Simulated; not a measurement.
This is a relaxation of cell and atoms with the program on LaN as a honeycomb monolayer; the level of theory is LDA. It starts from the PBE minimum.

input.yaml:
```yaml
crystal:
  lattice:
    - [4.0370089921, 0.0, 0.0]
    - [-2.018504496, 3.4961523425, 0.0]
    - [0.0, 0.0, 24.6]
  atoms:
    - { symbol: La, position: [0.3333333333, 0.6666666667, 0.3332110155] }
    - { symbol: "N", position: [0.6666666667, 0.3333333333, 0.3334556512] }
  periodic: [true, true, false]
kpoints:
  mp_grid: { grid: [6, 6, 1] }
hamiltonian:
  xc: lda
scf:
  occupations: { method: fermi_dirac, width: 0.02 }
relax:
  f_tol: 0.005
  cell: {}
output:
  write_density: true
  write_potential: true
  elf: true
  volumetric_format: npy
```

Wall time 11 s on 1 × NVIDIA H100 80GB HBM3 with 2 threads of AMD EPYC 7R13 Processor (Zen 3), on a shared host, load about 3.3 per core; peak host memory 1.3 GiB.

Problem. What will the output look like, and what does it show?

Solution. What the program printed (shortened):
```
Functional definition: SPW92
Crystal: 2 atoms, lattice volume = 347.204 Å³
Basis set: ecut = 420 eV, 6815 PW (Γ)
Bands: 12, of which v1, the nominal top of the filled ones, is band 8 counted from 1 (7 counted from 0)
Symmetry: 6 space group operations
Space group: P3m1 (ITA 156)
k-points: 7 of 36 (time reversal used)
relax step 1: F+E_penalty+E_count = -6451.07268449 eV  max|allowed force component| = 3.203e-3 eV/Å  Δτ_max = 0.0000 Å  P = -1.758 N/m  Ω = 347.204 Å³
relax step 2: F+E_penalty+E_count = -6451.09971085 eV  max|allowed force component| = 1.442e-3 eV/Å  Δτ_max = 0.0007 Å  P = +0.123 N/m  Ω = 335.228 Å³
relax step 3: F+E_penalty+E_count = -6451.09966228 eV  max|allowed force component| = 1.628e-3 eV/Å  Δτ_max = 0.0004 Å  P = +0.003 N/m  Ω = 335.994 Å³
relax step 4: F+E_penalty+E_count = -6451.09965889 eV  max|allowed force component| = 1.901e-3 eV/Å  Δτ_max = 0.0006 Å  P = -0.001 N/m  Ω = 336.018 Å³
relax step 5: F+E_penalty+E_count = -6451.09966170 eV  max|allowed force component| = 2.284e-3 eV/Å  Δτ_max = 0.0007 Å  P = -0.001 N/m  Ω = 336.018 Å³
relax step 6: F+E_penalty+E_count = -6451.09969065 eV  max|allowed force component| = 4.526e-3 eV/Å  Δτ_max = 0.0040 Å  P = -0.002 N/m  Ω = 336.011 Å³
relax step 7: F+E_penalty+E_count = -6451.09980368 eV  max|allowed force component| = 8.720e-3 eV/Å  Δτ_max = 0.0081 Å  P = -0.006 N/m  Ω = 335.990 Å³
relax step 8: F+E_penalty+E_count = -6451.10022960 eV  max|allowed force component| = 1.467e-2 eV/Å  Δτ_max = 0.0168 Å  P = -0.028 N/m  Ω = 335.922 Å³
relax step 9: F+E_penalty+E_count = -6451.10143892 eV  max|allowed force component| = 3.755e-3 eV/Å  Δτ_max = 0.0394 Å  P = -0.068 N/m  Ω = 334.856 Å³
relax step 10: F+E_penalty+E_count = -6451.10157804 eV  max|allowed force component| = 4.327e-3 eV/Å  Δτ_max = 0.0016 Å  P = +0.033 N/m  Ω = 334.337 Å³
relax step 11: F+E_penalty+E_count = -6451.10159379 eV  max|allowed force component| = 2.307e-3 eV/Å  Δτ_max = 0.0041 Å  P = +0.005 N/m  Ω = 334.301 Å³
relax step 12: F+E_penalty+E_count = -6451.09917618 eV  max|allowed force component| = 2.263e-3 eV/Å  Δτ_max = 0.0000 Å  P = -0.026 N/m  Ω = 334.301 Å³  (SCF on a basis re-selected at this cell)
WARN: The output density's exchange-correlation potential varies sharply where the density is thin. Do not read a vacuum level from v_tot or v_xc, or from such a field of the output density. […]
Free energy (F): -6451.099176 eV
Internal energy: -6451.096606 eV  (E = F + TS)
E sigma→0 (E₀):  -6451.097891 eV
Entropy (-TS):   -0.002570 eV (-1.285 meV/atom)
Fermi energy:    -2.471000 eV
--- Forces (eV/Å), atoms counted from 1 ---
  atom   1  La      0.00000      0.00000      0.00233
  atom   2  N       0.00000      0.00000    -0.00220
--- 2D stress c σ (N/m, compression-positive) ---
       -0.025888       0.000000       0.000000
        0.000000      -0.025888       0.000000
        0.000000       0.000000       0.000000
  P = ½ c Tr σ = -0.0259 N/m
--- Relaxed structure (11 steps of the walk, 11 accepted, 1 SCFs on fresh bases) ---
  F+E_penalty+E_count = -6451.09917618 eV   max|allowed force component| = 2.263e-3 eV/Å
  cell:  # Å, volume = 334.3008 Å³
    - [3.961282, 0.000000, 0.000000]
    - [-1.980641, 3.430571, 0.000000]
    - [0.000000, 0.000000, 24.600000]
  atoms:
    - { symbol: La, position: [0.333333, 0.666667, 0.330293] }
    - { symbol: N, position: [0.666667, 0.333333, 0.336374] }
```
Only the leading digits can be foreseen; the rest is this run's record.

Planar averages along the third cell vector, from rho_z.tsv and v_z.tsv (valence density with its augmentation; electrostatic potential energy of an electron):

| z (Å) | ρ (e/Å³) | v_es (eV) |
| --- | --- | --- |
| 1.78 | 0.0000 | -0.34 |
| 2.60 | 0.0000 | -0.34 |
| 3.28 | 0.0001 | -0.34 |
| 4.10 | 0.0003 | -0.36 |
| 4.78 | 0.0008 | -0.41 |
| 5.60 | 0.0029 | -0.58 |
| 6.42 | 0.0165 | -1.19 |
| 7.11 | 0.1400 | -3.75 |
| 7.93 | 0.7064 | -15.10 |
| 8.61 | 0.6467 | -13.50 |
| 9.43 | 0.0692 | -1.34 |
| 10.25 | 0.0068 | 0.09 |
| 10.93 | 0.0014 | 0.28 |
| 11.75 | 0.0002 | 0.33 |
| 12.44 | 0.0001 | 0.33 |
| 13.26 | 0.0000 | 0.34 |

The walk took 11 steps and changed the area by -3.7 %. The last SCF, on a fresh basis, lies 13.2 meV an atom below the first. At the end: the sheet's in-plane cell has a = 3.961 Å, b = 3.961 Å (γ = 120.0°), and its outermost atoms lie 0.15 Å apart along the normal. La is surrounded by 3 N at 2.29 Å; N is surrounded by 3 La at 2.29 Å.

The cell comes from a prototype generator: it can be a known phase or a hypothetical one. Spin polarisation is off.

Where bands overlap, v1 and c1 are numbered by the electron count and aren't everywhere filled or empty.

Where bands overlap the cell is a metal at that level, and these k meshes limit energies, forces and stress. Overlaps of a few tenths of an eV in semilocal functionals can be an artefact that a hybrid or GW lifts.
